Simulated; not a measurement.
B4Sb3P, ordered on the zincblende lattice (Amm2) with 8 atoms a cell was put through the program (plane waves). The starting cell comes from a relaxation with PBE.

The cell given to it:
```xyz
8
Lattice="3.6049 0.0000 0.0000 0.0000 3.6039 5.1046 0.0000 -3.6039 5.1046" Properties=species:S:1:pos:R:3 pbc="T T T"
P     0.0000    0.0000    0.0258
Sb    1.8024   -1.7833    2.5476
Sb    1.8024    1.7833    2.5476
Sb    0.0000    0.0000    5.1028
B     1.8024    0.0000    9.0991
B     0.0000    1.9462    6.2887
B     0.0000   -1.9462    6.2887
B     1.8024    0.0000    3.8323
```

The log, with set-up remarks and timings taken out:
```
Crystal: 8 atoms, lattice volume = 132.634 Å³
Basis set: ecut = 500 eV, 3379 PW (Γ)
Bands: 39, of which v1, the nominal top of the filled ones, is band 31 counted from 1 (30 counted from 0)
Symmetry: 4 space group operations
Space group: Amm2 (ITA 38)
k-points: 28 of 96 (time reversal used)
preconditioner: auto → Resta (q_TF=auto, 2.404 Å⁻¹)  ε∞=4.4  [insulator: Δε(μ)=0.610 eV  σ=0.020 eV  ℏωp=18.2 eV]
relax step 1: F+E_penalty+E_count = -20880.96646212 eV  max|allowed force component| = 8.763e-2 eV/Å  Δτ_max = 0.0000 Å  P = -1.373 GPa  Ω = 132.634 Å³
relax step 2: F+E_penalty+E_count = -20880.97268886 eV  max|allowed force component| = 9.499e-2 eV/Å  Δτ_max = 0.0110 Å  P = +0.419 GPa  Ω = 130.666 Å³
relax step 3: F+E_penalty+E_count = -20880.97393762 eV  max|allowed force component| = 2.980e-2 eV/Å  Δτ_max = 0.0069 Å  P = +0.014 GPa  Ω = 131.054 Å³
relax step 4: F+E_penalty+E_count = -20880.97399146 eV  max|allowed force component| = 5.081e-3 eV/Å  Δτ_max = 0.0018 Å  P = -0.035 GPa  Ω = 131.122 Å³
relax step 5: F+E_penalty+E_count = -20880.97400964 eV  max|allowed force component| = 1.085e-3 eV/Å  Δτ_max = 0.0003 Å  P = +0.001 GPa  Ω = 131.080 Å³
relax step 6: F+E_penalty+E_count = -20880.97385432 eV  max|allowed force component| = 1.055e-3 eV/Å  Δτ_max = 0.0000 Å  P = -0.000 GPa  Ω = 131.080 Å³  (SCF on a basis re-selected at this cell)
SCF converged after 5 iterations
Free energy (F): -20880.973854 eV
Fermi energy:    10.843414 eV
--- Per-component energies (eV) ---
  E_band       = -458.243001
  E_kinetic    = 880.342741
  E_local      = -5122.971076
  E_nonlocal   = 1174.890193
  E_hartree    = 2334.985877
  E_xc         = -564.224926
  E_vxc        = -534.724041
  E_paw        = -14711.066967
  E_vpaw       = -1556.296950
  E_vtau       = 30.544356
  E_ewald      = -4874.283191
  E_core_change = 1.353501
--- Forces (eV/Å), atoms counted from 1 ---
  atom   1  P       0.00000      0.00000    -0.00034
  atom   2  Sb      0.00000    -0.00105      0.00009
  atom   3  Sb      0.00000      0.00105      0.00009
  atom   4  Sb      0.00000      0.00000      0.00006
  atom   5  B       0.00000      0.00000    -0.00081
  atom   6  B       0.00000    -0.00056      0.00006
  atom   7  B       0.00000      0.00056      0.00006
  atom   8  B       0.00000      0.00000      0.00081
--- Stress (GPa, compression-positive) ---
       -0.004911       0.000000       0.000000
        0.000000       0.005953       0.000000
        0.000000       0.000000      -0.001950
  P = ⅓ Tr σ = -0.0003 GPa (-0.003 kbar)
--- Relaxed structure (5 steps of the walk, 5 accepted, 1 SCFs on fresh bases) ---
  F+E_penalty+E_count = -20880.97385432 eV   max|allowed force component| = 1.055e-3 eV/Å
  cell:  # Å, volume = 131.0799 Å³
    - [3.590891, 0.000000, 0.000000]
    - [0.000000, 3.589393, 5.084906]
    - [0.000000, -3.589393, 5.084906]
  atoms:
    - { symbol: P, position: [0.000000, 0.002618, 0.002618] }
    - { symbol: Sb, position: [0.500000, 0.002290, 0.496821] }
    - { symbol: Sb, position: [0.500000, 0.496821, 0.002290] }
    - { symbol: Sb, position: [0.000000, 0.499673, 0.499673] }
    - { symbol: B, position: [0.500000, 0.890822, 0.890822] }
    - { symbol: B, position: [0.000000, 0.885728, 0.346699] }
    - { symbol: B, position: [0.000000, 0.346699, 0.885728] }
    - { symbol: B, position: [0.500000, 0.375350, 0.375350] }
```

**Question.** What input produced it? Give the YAML.

**Answer.**
```yaml
crystal:
  # lattice and atoms as above
kpoints:
  mp_grid: { grid: [6, 4, 4] }
hamiltonian:
  xc: r2scan
scf:
  occupations: { method: fermi_dirac, width: 0.02 }
relax:
  f_tol: 0.005
  cell: {}
```
The term E_vtau belongs to a meta-GGA, which reads the kinetic-energy density. The relax steps with a changing cell volume need the relax block with cell. Close relatives of this functional can't be ruled out from these lines alone. This is the file that was run, less any keys that only write grids; thresholds and some counts can't be read off the log exactly.

Command: `dft run input.yaml --threads 4 --pin off --max-ram 6451MiB --backend cpu --events-out ev --progress --plain --runs-dir out`. Wall time 100 s on 4 threads of AMD EPYC (Zen 3), on a shared host; peak host memory 0.72 GiB.

Spin-unpolarised throughout. Whether this structure exists isn't addressed.
